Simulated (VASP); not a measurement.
# AlP (Imm2) in VASP: a series of runs, part 2 of 2

VASP 6.6.1. The steps go on from the part before.

### 3 Band structure, HSE06

POSCAR

```
AlP                                     
1.0
    3.8548809918      0.0000000000      0.0000000000
    0.0000000000      5.4516249800      0.0000000000
    0.0000000000      0.0000000000      3.9184217350
  Al              P             
     2     2
Direct
     0.0000000000000000    0.0012388013025886    0.0000000000000000
     0.5000000000000000    0.5012388013025885    0.5000000000000000
     0.0000000000000000    0.2487611986974114    0.5000000000000000
     0.5000000000000000    0.7487611986974115    0.0000000000000000
```

INCAR.step1

```
SYSTEM = AlP
PREC = Accurate
ENCUT = 520
EDIFF = 1E-5
ISMEAR = 0
SIGMA = 0.02
LREAL = .FALSE.
LASPH = .TRUE.
NELM = 100
ALGO = Normal
ISIF = 2
LWAVE = .TRUE.
LCHARG = .FALSE.
GGA = PE
KPAR = 4
```

INCAR.step2

```
SYSTEM = AlP
PREC = Accurate
ENCUT = 520
EDIFF = 1E-7
ISMEAR = 0
SIGMA = 0.02
LREAL = .FALSE.
LASPH = .TRUE.
NELM = 100
ALGO = Normal
ISIF = 2
LWAVE = .FALSE.
LCHARG = .FALSE.
GGA = PE
LHFCALC = .TRUE.
HFSCREEN = 0.2
PRECFOCK = Normal
ISTART = 1
KPAR = 4
```

KPOINTS

```
regular mesh
0
G
  5 4 5
  0 0 0
```

KPOINTS_OPT

```
path GXSYGZURTZ,YT,UX,SR
12
line-mode
reciprocal
 0.0000000000  0.0000000000  0.0000000000  G
-0.5000000000  0.0000000000  0.0000000000  X

-0.5000000000  0.0000000000  0.0000000000  X
-0.5000000000  0.0000000000 -0.5000000000  S

-0.5000000000  0.0000000000 -0.5000000000  S
 0.0000000000  0.0000000000 -0.5000000000  Y

 0.0000000000  0.0000000000 -0.5000000000  Y
 0.0000000000  0.0000000000  0.0000000000  G

 0.0000000000  0.0000000000  0.0000000000  G
 0.0000000000 -0.5000000000  0.0000000000  Z

 0.0000000000 -0.5000000000  0.0000000000  Z
-0.5000000000 -0.5000000000  0.0000000000  U

-0.5000000000 -0.5000000000  0.0000000000  U
-0.5000000000 -0.5000000000 -0.5000000000  R

-0.5000000000 -0.5000000000 -0.5000000000  R
 0.0000000000 -0.5000000000 -0.5000000000  T

 0.0000000000 -0.5000000000 -0.5000000000  T
 0.0000000000 -0.5000000000  0.0000000000  Z

 0.0000000000  0.0000000000 -0.5000000000  Y
 0.0000000000 -0.5000000000 -0.5000000000  T

-0.5000000000 -0.5000000000  0.0000000000  U
-0.5000000000  0.0000000000  0.0000000000  X

-0.5000000000  0.0000000000 -0.5000000000  S
-0.5000000000 -0.5000000000 -0.5000000000  R
```

Potentials or basis: VASP PAW PBE potentials, release 64 (Al, P).

On the command line:

```
cat potpaw_PBE.64/Al/POTCAR potpaw_PBE.64/P/POTCAR > POTCAR
cp INCAR.step1 INCAR
mpirun -np 4 vasp_std > vasp.out
cp INCAR.step2 INCAR
mpirun -np 4 vasp_std > vasp.out
```

OUTCAR:

```text
SYSTEM = AlP
   PREC = Accurate
   ENCUT = 520
   EDIFF = 1E-7
   ISMEAR = 0
   LREAL = .FALSE.
   LASPH = .TRUE.
   NELM = 100
   ISIF = 2
   GGA = PE
   LHFCALC = .TRUE.
   HFSCREEN = 0.2
   PRECFOCK = Normal
   ISTART = 1

 ion  position               nearest neighbor table
   1  0.000  0.001  0.000-   4 2.37   4 2.37   3 2.38   3 2.38
   2  0.500  0.501  0.500-   3 2.37   3 2.37   4 2.38   4 2.38
   3  0.000  0.249  0.500-   2 2.37   2 2.37   1 2.38   1 2.38
   4  0.500  0.749  0.000-   1 2.37   1 2.37   2 2.38   2 2.38

  LATTYP: Found a simple orthorhombic cell.
 ALAT       =     3.8548809918
 B/A-ratio  =     1.0164831919
 C/A-ratio  =     1.4142135624

  Lattice vectors:

 A1 = (  -3.8548809918,   0.0000000000,   0.0000000000)
 A2 = (   0.0000000000,   0.0000000000,   3.9184217350)
 A3 = (   0.0000000000,   5.4516249800,   0.0000000000)

Analysis of symmetry for initial positions (statically):
=====================================================================
 Subroutine PRICEL returns following result:

  LATTYP: Found a body centered orthorhombic cell.
 ALAT       =     3.8548809918
 B/A-ratio  =     1.0164831919
 C/A-ratio  =     1.4142135624

  Lattice vectors:

 A1 = (   1.9274404959,   2.7258124900,   1.9592108675)
 A2 = (  -1.9274404959,   2.7258124900,  -1.9592108675)
 A3 = (  -1.9274404959,  -2.7258124900,   1.9592108675)

   2 primitive cells build up your supercell.

 Routine SETGRP: Setting up the symmetry group for a
 simple orthorhombic supercell.

 Subroutine GETGRP returns: Found  4 space group operations
 (whereof  4 operations were pure point group operations)
 out of a pool of  8 trial point group operations.

The static configuration has the point symmetry C_2v.

Analysis of symmetry for dynamics (positions and initial velocities):
=====================================================================
[... 154 lines left out ...]
   AEXX    =    0.2500 exact exchange contribution
   HFSCREEN=    0.2000 screening length (either q_TF or 0.3 A-1)
   HFSCREENC=   0.2000 screening length for correlation (either q_TF or 0.3 A-1)
   ENCUTFOCK=  -1.0 apply spherical cutoff to Coloumb kernel
   IVDW    =     0    specifies the selected vdW correction
   LEPSILON=     F    determine dielectric tensor
   LRPA    =     F    only Hartree local field effects (RPA)
 non-spin polarized calculation
 Gauss-broadening in eV      SIGMA  =   0.02
  energy-cutoff  :      520.00
  volume of cell :       82.35
 maximum number of plane-waves:      2234
 NGX is ok and might be reduce to    30
  NGX = 24; NGY = 32; NGZ = 24

 number of electron      16.0000003 magnetization

 Free energy of the ion-electron system (eV)
  ---------------------------------------------------
  ext. energy  EPLUGINS =         0.00000000
  ---------------------------------------------------
  free energy    TOTEN  =       -24.05171476 eV

  energy without entropy =      -24.05171476  energy(sigma->0) =      -24.05171476

 E-fermi :   4.1335     XC(G=0):  -7.6354

 val. band max:        4.0433872706   @ k =   0.0000   0.0000   0.0000
 cond. band min:       6.2533102361   @ k =   0.0000   0.0000   0.0000
 fundamental gap:      2.2099229655
 Fermi energy:         4.1335133141

 k-point     1 :       0.0000    0.0000    0.0000
  band No.  band energies     occupation
      1      -8.7199      2.00000
      2      -6.1379      2.00000
      3      -1.8010      2.00000
      4       1.5477      2.00000
      5       1.7516      2.00000
      6       3.9069      2.00000
      7       4.0170      2.00000
      8       4.0434      2.00000
      9       6.2533      0.00000
     10       7.2082      0.00000
     11       8.1066      0.00000
     12       9.3787      0.00000
[... 331 lines left out ...]
 k-point    24 :       0.4000    0.2500    0.4000
  band No.  band energies     occupation
      1      -6.4899      2.00000
      2      -6.1775      2.00000
      3      -1.5828      2.00000
      4      -1.2686      2.00000
      5       0.4218      2.00000
      6       1.2212      2.00000
      7       1.6776      2.00000
      8       2.0171      2.00000
      9       7.1595      0.00000
     10       7.6841      0.00000
     11       8.6761      0.00000
     12       9.6310      0.00000

 [... further k-points ...]
[... 5 lines left out ...]
  --------------------------------------------------------------------------------------
  -------------------------------------------------------------------------------------
  Total        0.2240418     -0.1510196     -0.8689379      0.0000000      0.0000000      0.0000000
  in kB        4.3590462     -2.9382968    -16.9064026      0.0000000      0.0000000      0.0000000
  external PRESSURE =      -5.1618844 kB  Pullay stress =       0.0000000 kB

 VOLUME and BASIS-vectors are now :
 -----------------------------------------------------------------------------
  energy-cutoff  :      520.00
  volume of cell :       82.35
      direct lattice vectors                 reciprocal lattice vectors
     3.854880992  0.000000000  0.000000000     0.259411381  0.000000000  0.000000000
     0.000000000  5.451624980  0.000000000     0.000000000  0.183431546  0.000000000
     0.000000000  0.000000000  3.918421735     0.000000000  0.000000000  0.255204791

 POSITION                                       TOTAL-FORCE (eV/Angst)
 -----------------------------------------------------------------------------------
      0.00000      0.00675      0.00000         0.000000     -0.007311      0.000000
      1.92744      2.73257      1.95921         0.000000     -0.007311      0.000000
      0.00000      1.35615      1.95921        -0.000000      0.007311     -0.000000
      1.92744      4.08197      0.00000        -0.000000      0.007311     -0.000000
 -----------------------------------------------------------------------------------
    total drift:                               -0.000000      0.000178      0.000000

  FREE ENERGIE OF THE ION-ELECTRON SYSTEM (eV)
  ---------------------------------------------------
  free  energy   TOTEN  =       -24.0517147551 eV

  energy  without entropy=      -24.0517147551  energy(sigma->0) =      -24.05171476
```

OUTCAR.step1:

```text
SYSTEM = AlP
   PREC = Accurate
   ENCUT = 520
   EDIFF = 1E-5
   ISMEAR = 0
   LREAL = .FALSE.
   LASPH = .TRUE.
   NELM = 100
[... 611 lines left out ...]
      1.92744      2.73257      1.95921         0.000000     -0.000387      0.000000
      0.00000      1.35615      1.95921        -0.000000      0.000387     -0.000000
      1.92744      4.08197      0.00000        -0.000000      0.000387     -0.000000
 -----------------------------------------------------------------------------------
    total drift:                                0.000000      0.000016      0.000000

  FREE ENERGIE OF THE ION-ELECTRON SYSTEM (eV)
  ---------------------------------------------------
  free  energy   TOTEN  =       -20.7291867393 eV

  energy  without entropy=      -20.7291867393  energy(sigma->0) =      -20.72918674
```

OSZICAR.step1:

```text
N       E                     dE             d eps       ncg     rms          rms(c)
DAV:   1     0.411328769673E+02    0.41133E+02   -0.57902E+03   648   0.104E+03
DAV:   2    -0.180697842381E+02   -0.59203E+02   -0.54056E+02   944   0.150E+02
DAV:   3    -0.213748538379E+02   -0.33051E+01   -0.32863E+01   828   0.373E+01
DAV:   4    -0.214269896765E+02   -0.52136E-01   -0.52100E-01   824   0.579E+00
DAV:   5    -0.214282623270E+02   -0.12727E-02   -0.12725E-02   808   0.872E-01    0.632E+00
DAV:   6    -0.208123310738E+02    0.61593E+00   -0.11079E+00   728   0.536E+00    0.410E+00
DAV:   7    -0.207283115131E+02    0.84020E-01   -0.42647E-01   792   0.343E+00    0.184E+00
DAV:   8    -0.207289335225E+02   -0.62201E-03   -0.32787E-02   740   0.114E+00    0.271E-01
DAV:   9    -0.207288650396E+02    0.68483E-04   -0.14546E-03   808   0.273E-01    0.111E-01
DAV:  10    -0.207291940127E+02   -0.32897E-03   -0.49758E-04   724   0.164E-01    0.255E-02
DAV:  11    -0.207291867393E+02    0.72734E-05   -0.46712E-05   808   0.394E-02
   1 F= -.20729187E+02 E0= -.20729187E+02  d E =-.524776E-23
```

It took 20 min on 4 MPI ranks of Intel Xeon 6975P-C (Granite Rapids), shared host; peak memory 0.38 GiB.

What came out:

| Quantity | Value |
| --- | --- |
| Free energy | -24.0517 eV |
| Pressure | -0.5 GPa |
| Largest force | 0.007 eV/Å |
| Band gap on the k mesh | 2.21 eV |
| Band gap along the path | 2.21 eV |

Forces on the atoms (eV/Å):
```
Al   0.000 -0.007  0.000
Al   0.000 -0.007  0.000
P    0.000  0.007  0.000
P    0.000  0.007  0.000
```

Levels at the corners of the path, in eV from the valence-band top:
```csv
point,band 6,band 7,band 8,band 9,band 10,band 11
Γ,-0.14,-0.03,0.00,2.21,3.16,4.06
X,-3.05,-1.07,-1.07,4.46,4.46,6.96
X,-3.05,-1.07,-1.07,4.46,4.46,6.97
S,-2.33,-2.33,-2.33,2.27,2.27,3.22
S,-2.33,-2.33,-2.33,2.27,2.27,3.22
Y,-3.09,-0.94,-0.94,4.63,4.63,7.11
Y,-3.09,-0.94,-0.94,4.63,4.63,7.11
Γ,-0.14,-0.03,0.00,2.21,3.16,4.06
Γ,-0.14,-0.03,0.00,2.21,3.16,4.06
Z,-1.57,-1.39,-1.39,3.58,3.58,4.93
Z,-1.57,-1.39,-1.39,3.58,3.58,4.93
U,-0.99,-0.87,-0.87,3.49,3.49,5.62
U,-0.99,-0.87,-0.87,3.49,3.49,5.59
R,-3.48,-3.07,-3.07,5.18,5.18,7.00
R,-3.48,-3.07,-3.07,5.18,5.18,7.01
T,-0.86,-0.84,-0.84,3.64,3.64,5.76
T,-0.86,-0.84,-0.84,3.64,3.64,5.76
Z,-1.57,-1.39,-1.39,3.58,3.58,4.93
Y,-3.09,-0.94,-0.94,4.63,4.63,7.10
T,-0.86,-0.84,-0.84,3.64,3.64,5.76
U,-0.99,-0.87,-0.87,3.49,3.49,5.59
X,-3.05,-1.07,-1.07,4.46,4.46,6.97
S,-2.33,-2.33,-2.33,2.27,2.27,3.22
R,-3.48,-3.07,-3.07,5.18,5.18,7.04
```

Caveat: the PAW data sets were made with another functional, which shifts forces and pressure a little.

### 4 Band structure, PBE0

POSCAR is that of step 3.

INCAR.step1 is that of step 3.

INCAR.step2: that of step 3 with these lines changed.

```diff
@@ -15,5 +15,6 @@
 LHFCALC = .TRUE.
-HFSCREEN = 0.2
+AEXX = 0.25
 PRECFOCK = Normal
 ISTART = 1
+HFRCUT = -1
 KPAR = 4
```

KPOINTS is that of step 3.

KPOINTS_OPT is that of step 3.

On the command line:

```
cat potpaw_PBE.64/Al/POTCAR potpaw_PBE.64/P/POTCAR > POTCAR
cp INCAR.step1 INCAR
mpirun -np 4 vasp_std > vasp.out
cp INCAR.step2 INCAR
mpirun -np 4 vasp_std > vasp.out
```

Wall time 18 min (4 MPI ranks of Intel Xeon 6975P-C (Granite Rapids), shared host); peak memory 0.28 GiB.

The run converged. Its results:

```yaml
Free_energy: -25.7833 eV
Pressure: -0.6 GPa
Largest_force: 0.007 eV/Å
Band_gap_on_the_k_mesh: 2.89 eV
Band_gap_along_the_path: 2.89 eV
```

Forces in eV/Å, atoms in the order of the input:
```
Al   0.000 -0.007  0.000
Al   0.000 -0.007  0.000
P    0.000  0.007  0.000
P    0.000  0.007  0.000
```

Stress tensor (GPa, compression positive):
```
 0.28  0.00  0.00
 0.00 -0.37  0.00
 0.00  0.00 -1.84
```

Levels at the corners of the path, in eV from the valence-band top:
```csv
point,band 6,band 7,band 8,band 9,band 10,band 11
Γ,-0.13,0.00,0.00,2.89,3.86,4.73
X,-3.10,-1.09,-1.09,5.17,5.17,7.68
X,-3.10,-1.09,-1.09,5.17,5.17,7.68
S,-2.35,-2.34,-2.34,2.93,2.93,3.90
S,-2.35,-2.34,-2.34,2.93,2.93,3.90
Y,-3.13,-0.96,-0.96,5.34,5.34,7.82
Y,-3.13,-0.96,-0.96,5.34,5.34,7.82
Γ,-0.13,0.00,0.00,2.89,3.86,4.73
Γ,-0.13,0.00,0.00,2.89,3.86,4.73
Z,-1.60,-1.41,-1.41,4.27,4.27,5.63
Z,-1.60,-1.41,-1.41,4.27,4.27,5.63
U,-1.01,-0.86,-0.86,4.16,4.16,6.32
U,-1.01,-0.86,-0.86,4.16,4.16,6.29
R,-3.53,-3.11,-3.11,5.88,5.88,7.72
R,-3.53,-3.11,-3.11,5.88,5.88,7.73
T,-0.87,-0.83,-0.83,4.32,4.32,6.46
T,-0.87,-0.83,-0.83,4.32,4.32,6.46
Z,-1.60,-1.41,-1.41,4.27,4.27,5.63
Y,-3.13,-0.96,-0.96,5.34,5.34,7.82
T,-0.87,-0.83,-0.83,4.32,4.32,6.46
U,-1.01,-0.86,-0.86,4.16,4.16,6.29
X,-3.10,-1.09,-1.09,5.17,5.17,7.69
S,-2.35,-2.34,-2.34,2.93,2.93,3.90
R,-3.53,-3.11,-3.11,5.88,5.88,7.76
```

Caveat: the PAW data sets were made with another functional, which shifts forces and pressure a little.

### 5 The runs side by side

| level | spin | k mesh | further INCAR settings | grid for exact exchange (PRECFOCK) | screening parameter | exchange at q = 0 | gap on the mesh (eV) | pressure (GPa) | largest force (eV/Å) |
| --- | --- | --- | --- | --- | --- | --- | --- | --- | --- |
| PBE | non-collinear, zero start, SOC | 6 × 5 × 6 | ALGO = Fast; EDIFF = 1e-07 | - | - | - | - | 1.1 | - |
| HSE06 | off | 5 × 4 × 5 | ALGO = Normal; EDIFF = 1e-07 | Normal | 0.2 1/A | - | 2.21 | -0.5 | 0.01 |
| PBE0 | off | 5 × 4 × 5 | ALGO = Normal; EDIFF = 1e-07 | Normal | - | truncated | 2.89 | -0.6 | 0.01 |

Alike in all rows: task band structure; potentials or basis VASP PAW PBE potentials, release 64 (Al, P); cell as given; cutoff (eV) 520; smearing gaussian 0.02 eV.

The pressure there spans -0.6 GPa (PBE0) to 1.1 GPa (PBE); a positive pressure means that this level wants a larger cell, a negative one a smaller.

Caveats: the PAW data sets were made with another functional, which shifts forces and pressure a little (some runs).

Absolute energies hang on the potentials; compare differences alone.
